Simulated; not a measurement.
input.yaml

```yaml
crystal:
  lattice:
    - [-1.4243177237, 1.4243177237, 1.4243177237]
    - [1.4243177237, -1.4243177237, 1.4243177237]
    - [1.4243177237, 1.4243177237, -1.4243177237]
  atoms:
    - { symbol: Cr, position: [0.0, 0.0, 0.0] }
hamiltonian:
  xc: pbe
  pseudopotentials:
    kind: paw
    paw:
      Cr: "pseudopotentials/Cr.paw"
basis:
  ecutwfc: 800
  fft_grid_basis: typed
kpoints:
  mp_grid: { grid: [15, 15, 15], shift: [0, 0, 0] }
magnetization:
  spin_polarized: false
scf:
  occupations: { method: fermi_dirac, width: 0.1 }
  lower_state_search: "off"
output:
  stress: true
```

and its output:

```
Engine: dft, x86_64-unknown-linux-gnu
Pseudopotentials: kind: paw
Pseudopotential: Cr, paw, valence charge 14, recommended cutoff 420 eV (normal) 
Functional definition: PBE
  parameter kappa = 0.804
  parameter beta = 0.06672455060314922
  exchange = pbe_x(kappa = kappa, mu = beta*pi^2/3)
  correlation = pbe_c(beta = beta)
Crystal: 1 atoms, lattice volume = 11.558 Å³
Basis set: ecut = 800 eV, 603 PW (Γ)
Bands: 11, of which v1, the nominal top of the filled ones, is band 7 counted from 1 (6 counted from 0)
Symmetry: 48 space group operations
Space group: Im-3m (ITA 229), of the structure as read, at distance tolerance 2.3e-5 Å
k-points: 120 of 3375
Non-local potential: Cr, projectors of the file, l = 0: 3, l = 1: 2, l = 2: 3, l = 3: 1
PAW form: soft (Blöchl's): semilocal exchange-correlation on the pseudo side does not see the compensation charge
PAW one-centre angular grid: Cr, 590 points (default); XC on 64 Gauss nodes
Initial density: superposition of atomic densities (neutral atoms: chi_scale 0, normalization atom), corrected by the library's trained network
Initial wavefunctions: pseudopotential atomic-orbital guess
Functional: x = pbe(κ = 0.804, μ = 0.2195149727645171), c = pbe(β = 0.06672455060314922)
SCF iter   1: F=—  HF=-3377.747791 eV  |F-HF|=—  |Δ(HF+E_count)|=         —  Δρ=3.51e-3  dr2=2.08e-4  ethr=1.77e-3  ⟨swp⟩=3.9  Hψ=6466  notcnv=0
SCF iter   2: F=—  HF=-3377.748182 eV  |F-HF|=—  |Δ(HF+E_count)|=   3.91e-4  Δρ=1.68e-3  dr2=2.51e-5  ethr=1.49e-6  ⟨swp⟩=2.1  Hψ=2725  notcnv=0
SCF iter   3: F=—  HF=-3377.748338 eV  |F-HF|=—  |Δ(HF+E_count)|=   1.56e-4  Δρ=8.78e-4  dr2=3.17e-5  ethr=1.79e-7  ⟨swp⟩=2.0  Hψ=2177  notcnv=0
iter 4 did not close the SCF: its close was put off for the readings that it lacked (scf_convergence_deferred on its scf_iter line)
SCF iter   4: F=-3377.748356 eV  HF=-3377.748356 eV  |F-HF|=5.53e-10  |Δ(HF+E_count)|=   1.80e-5  Δρ=2.99e-5  dr2=6.03e-8  ethr=1.79e-7  ⟨swp⟩=2.4  Hψ=1834  notcnv=0
iter 5 did not close the SCF: its close was put off for the readings that it lacked (scf_convergence_deferred on its scf_iter line)
SCF iter   5: F=-3377.748356 eV  HF=-3377.748356 eV  |F-HF|=1.34e-10  |Δ(HF+E_count)|=   2.77e-8  Δρ=4.87e-6  dr2=1.18e-9  ethr=4.31e-10  ⟨swp⟩=2.1  Hψ=2133  notcnv=0
SCF iter   6: F=-3377.748356 eV  HF=-3377.748356 eV  |F-HF|=1.46e-11  |Δ(HF+E_count)|=  4.94e-10  Δρ=6.98e-7  dr2=1.11e-11  ethr=8.43e-12  ⟨swp⟩=1.1  Hψ=3886  notcnv=0
SCF 1 converged in 6 iterations: F = -3377.748356 eV  dr2 = 1.11e-11
SCF converged after 6 iterations
Free energy (F): -3377.748356 eV
Harris-Foulkes:  -3377.748356 eV  (|F-HF|=1.46e-11)
Internal energy: -3377.720448 eV  (E = F + TS)
E sigma→0 (E₀):  -3377.734402 eV
Entropy (-TS):   -0.027908 eV (-27.908 meV/atom)
Fermi energy:    19.427833 eV
--- Per-component energies (eV) ---
  E_band       = -144.568669
  E_kinetic    = 343.418441
  E_local      = -1175.375499  (includes V_loc(G=0)·N_el)
  E_nonlocal   = 78.626618
  E_hartree    = 513.575267
  E_xc         = -140.258952
  E_vxc        = -178.970685  (∫ρ·V_xc dr)
  E_paw        = -1194.892318  (= ΣΔE_a)
  E_vpaw       = -239.417935  (= ΣTr[D̂ρ^β])
  E_aug_tail   = -0.000024  (compensation charges beyond the density's cutoff)
  E_ewald      = -1802.813979
  E_smearing   = -0.027908  (= −TS)
  E_closure    = 0.000000  (closes the sum)
  Σ components = -3377.748356   (vs F -3377.748356, Δ=0.00e0)
--- Stress (GPa, compression-positive) ---
       -0.085138       0.000000      -0.000000
        0.000000      -0.085138       0.000000
       -0.000000      -0.000000      -0.085138
  P = ⅓ Tr σ = -0.0851 GPa (-0.851 kbar)
```

Command:

```sh
dft run input.yaml --threads 1 --pin off --max-ram 3584MiB --backend cpu --events-out ev --progress --plain --runs-dir out
```

On 1 thread of Intel(R) Xeon(R) Platinum 8259CL CPU @ 2.50GHz (Skylake/Cascade Lake) (shared host) this took about 2.3 s of wall time and 2.3 s of CPU time.
